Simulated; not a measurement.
AlGaN2, ordered on the zincblende lattice (R3m) with 4 atoms a cell at its r2SCAN geometry, run in a plane-wave code at 3 levels of theory. These are computed values for a spin-unpolarised cell that may be hypothetical; none is a measurement.

The r2SCAN input:
```yaml
crystal:
  lattice:
    - [1.5677238945, 0.9051258125, 5.1201613487]
    - [-1.5677238945, 0.9051258125, 5.1201613487]
    - [0.0, -1.810251625, 5.1201613487]
  atoms:
    - { symbol: Al, position: [1.0002576468, 0.0002576468, 0.0002576468] }
    - { symbol: Ga, position: [0.4997971944, 0.4997971944, 0.4997971944] }
    - { symbol: "N", position: [0.3723428201, 0.3723428201, 0.3723428201] }
    - { symbol: "N", position: [0.8776023387, 0.8776023387, 0.8776023387] }
kpoints:
  mp_grid: { grid: [10, 10, 10] }
  band_path:
    path:
      - [0.0, 0.0, 0.0]
      - [-0.5, -0.5, -0.5]
      - [-0.5, -0.1875000281, -0.8124999719]
      - [-0.1875000281, 0.1875000281, -0.5]
      - [0.0, 0.0, -0.5]
      - [0.0, 0.343750014, -0.343750014]
      - [-0.343750014, 0.0, -0.656249986]
      - [-0.5, 0.0, -0.5]
    npoints: 1
hamiltonian:
  xc: r2scan
scf:
  occupations: { method: fixed }
  n_extra_bands: 5
output:
  forces: true
  stress: true
  eigenvalues: true
```

Main results, then, where recorded, the levels near the gap in eV from the Fermi energy (columns number the bands from 0), one row a point of the path (Γ, T, H₂, H₀, L, S₀, S₂, F):
```
Crystal: 4 atoms, lattice volume = 43.593 Å³
Symmetry: 6 space group operations
Space group: R3m (ITA 160)
```
```
Basis set: ecut = 500 eV, 1105 PW (Γ), FFT grids on a1−a3, a2−a3, a3
k-points: 116 of 1000 (time reversal used)
SCF 1 converged in 8 iterations: F = -5104.793896 eV  dr2 = 2.07e-9
Free energy (F): -5104.793896 eV
Fermi energy:    8.302623 eV
--- Forces (eV/Å), atoms counted from 1 ---
  atom   1  Al      0.00000      0.00000      0.00062
  atom   2  Ga      0.00000      0.00000    -0.00125
  atom   3  N       0.00000      0.00000      0.00010
  atom   4  N       0.00000      0.00000      0.00043
--- Stress (GPa, compression-positive) ---
        0.001600       0.000000       0.000000
        0.000000       0.001600       0.000000
        0.000000       0.000000      -0.010004
  P = ⅓ Tr σ = -0.0023 GPa (-0.023 kbar)
```
```tsv
band_9	band_10	band_11	band_12	band_13	band_14	band_15
-1.066	-0.179	0.000	0.000	3.214	6.655	9.898
-0.957	-0.957	-0.168	-0.168	5.286	6.111	10.116
-3.856	-3.546	-1.896	-1.805	6.247	6.535	8.865
-3.856	-3.546	-1.896	-1.805	6.247	6.535	8.865
-3.163	-2.756	-1.880	-1.632	6.039	6.273	8.666
-4.298	-3.331	-2.075	-1.747	6.068	7.063	8.705
-4.298	-3.331	-2.075	-1.747	6.068	7.063	8.705
-2.481	-2.481	-0.931	-0.883	3.742	6.140	8.399
```

With r2SCAN the gap is 3.21 eV and direct, at Γ.

HSE06. Against the first input these blocks differ (the band path and keys that only write files left aside):
```yaml
kpoints:
  mp_grid: { grid: [6, 6, 6] }
hamiltonian:
  xc: hse06
```

```
Basis set: ecut = 420 eV, 845 PW (Γ), FFT grids on a1−a3, a2−a3, a3
k-points: 32 of 216 (time reversal used)
SCF 1 stopped early in 3 iterations: F = -5092.070988 eV  dr2 = 8.23e-5
Exchange kernel: α = 0.2500, screened, ω = 0.2079 Å⁻¹, Wigner–Seitz truncation, v(0) = 1044.1049 eV·Å³, q-mesh 6×6×6
SCF 2 stopped early in 7 iterations: F = -5093.031580 eV  dr2 = 1.34e-6
hybrid outer 1: dexx = +1.146e-2 eV, tail = 3.02e-5 eV
SCF 3 converged in 4 iterations: F = -5093.031312 eV  dr2 = 5.60e-9
hybrid outer 2: dexx = +4.612e-7 eV, tail = 2.55e-8 eV, Δε = 2.18e-3 eV, ΔF = 1.18e-3 eV/Å
Free energy (F): -5093.031312 eV
Fermi energy:    7.701213 eV
--- Forces (eV/Å), atoms counted from 1 ---
  atom   1  Al      0.00000      0.00000    -0.05161
  atom   2  Ga      0.00000      0.00000      0.04496
  atom   3  N       0.00000      0.00000      0.03148
  atom   4  N       0.00000      0.00000    -0.02477
--- Stress (GPa, compression-positive) ---
       -0.286879       0.000000       0.000000
        0.000000      -0.286879       0.000000
        0.000000       0.000000      -0.379373
  P = ⅓ Tr σ = -0.3177 GPa (-3.177 kbar)
```
```tsv
band_9	band_10	band_11	band_12	band_13	band_14	band_15
-1.130	-0.190	0.000	0.000	4.008	7.422	10.782
-1.015	-1.015	-0.177	-0.177	6.194	6.859	10.941
-4.078	-3.780	-2.015	-1.877	6.991	7.251	9.897
-4.078	-3.780	-2.015	-1.877	6.991	7.251	9.897
-3.313	-2.932	-1.986	-1.720	6.732	7.023	9.712
-4.566	-3.542	-2.186	-1.832	6.789	7.808	9.720
-4.566	-3.542	-2.186	-1.832	6.789	7.808	9.720
-2.616	-2.613	-0.972	-0.933	4.374	7.011	9.080
```

The HSE06 gap is direct at Γ: 4.01 eV. The mean stress, -0.3 GPa, is small, and the program warns that its thresholds are loose for a hybrid's stress.

PBE0. Against the first input these blocks differ (the band path and keys that only write files left aside):
```yaml
kpoints:
  mp_grid: { grid: [6, 6, 6] }
hamiltonian:
  xc: pbe0
```

```
Basis set: ecut = 420 eV, 845 PW (Γ), FFT grids on a1−a3, a2−a3, a3
k-points: 32 of 216 (time reversal used)
SCF 1 stopped early in 3 iterations: F = -5092.070693 eV  dr2 = 8.22e-5
SCF 2 stopped early in 6 iterations: F = -5093.371361 eV  dr2 = 5.42e-6
hybrid outer 1: dexx = +1.500e-2 eV, tail = 4.45e-5 eV
SCF 3 converged in 4 iterations: F = -5093.371121 eV  dr2 = 6.56e-9
hybrid outer 2: dexx = +7.848e-7 eV, tail = 3.30e-8 eV, Δε = 3.43e-3 eV, ΔF = 2.01e-3 eV/Å
Free energy (F): -5093.371121 eV
Fermi energy:    7.324179 eV
--- Forces (eV/Å), atoms counted from 1 ---
  atom   1  Al      0.00000      0.00000    -0.05277
  atom   2  Ga      0.00000      0.00000      0.04585
  atom   3  N       0.00000      0.00000      0.03469
  atom   4  N       0.00000      0.00000    -0.02770
--- Stress (GPa, compression-positive) ---
       -0.400416       0.000000       0.000000
        0.000000      -0.400416       0.000000
        0.000000       0.000000      -0.501073
  P = ⅓ Tr σ = -0.4340 GPa (-4.340 kbar)
```
```tsv
band_9	band_10	band_11	band_12	band_13	band_14	band_15
-1.143	-0.188	0.000	0.000	4.716	8.164	11.549
-1.028	-1.028	-0.183	-0.183	6.935	7.606	11.701
-4.118	-3.815	-2.034	-1.892	7.736	8.001	10.662
-4.118	-3.815	-2.034	-1.892	7.736	8.001	10.662
-3.346	-2.962	-2.003	-1.735	7.480	7.769	10.475
-4.609	-3.576	-2.208	-1.846	7.534	8.562	10.483
-4.609	-3.576	-2.208	-1.846	7.534	8.562	10.483
-2.634	-2.630	-0.981	-0.944	5.103	7.748	9.829
```

With PBE0 the gap is 4.72 eV and direct, at Γ. With the atoms held, the mean pressure is -0.4 GPa (compression positive). The stress of a hybrid is loosely converged here.

Small level splittings and stresses of the hybrids carry the error of their coarser meshes.

Totals of different functionals can't be compared.

Wall time of the runs with 4 atoms in the input: PBE band structure, 8.4 s; r2SCAN single point, 13 s; r2SCAN relaxation, 29 s; PBE relaxation, 56 s; HSE06 single point, 2.4 min; PBE0 single point, 2.6 min. They ran on 2 threads (processor not recorded). The times give a sense of scale, and aren't a controlled comparison. The program was a development build.
